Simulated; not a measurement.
**Mg5ZnS6: balancing the decomposition**

Theory: DFT PBE, scalar-relativistic, plane waves, PAW. Settings: cutoff 420 eV, Γ-centred meshes spaced at most about 0.3 Å⁻¹ (2π included), Gaussian smearing. No spin polarisation.

The zero of energy is the elements' standard structures at the same level; no fitted shifts are applied.

These are static total energies at zero pressure. The reference form of S is held partly by dispersion forces, which this level lacks.

A trial structure of Mg5ZnS6 (reached from: Mg and Zn ordered on rock salt sites; relaxed: space group P4/mmm (No. 123), a = 3.685 Å, c = 15.628 Å) has a formation energy of -1.283 eV/atom. At its composition the lowest mixture among the elements and 17 reference phases computed alike (known compounds that weren't computed, and may change it: Mg21Zn25, Mg4Zn7) consists of these:

```json
{"phase": "MgS (Fm-3m)", "source": "textbook type", "ΔE_f (eV/atom)": "-1.444"}
{"phase": "ZnS (F-43m)", "source": "COD", "ΔE_f (eV/atom)": "-0.822"}
```

Question: Write the balanced decomposition and find its energy per atom, per formula unit and per mole of formula units.

Answer: Balancing Mg, Zn and S gives Mg5ZnS6 → 5 MgS + ZnS. The left side holds 12 atoms, and the products take 10/12 (MgS) and 2/12 (ZnS) of them. The mixture therefore lies at 10/12 × (-1.444) + 2/12 × (-0.822) = -1.340 eV/atom. The reaction energy is -1.340 − (-1.283) = -0.057 eV/atom. Times 12 atoms that is -0.684 eV per Mg5ZnS6, and times 96.485 it is -66 kJ per mole of Mg5ZnS6. Decomposition is downhill, so the trial structure is unstable against this mixture.
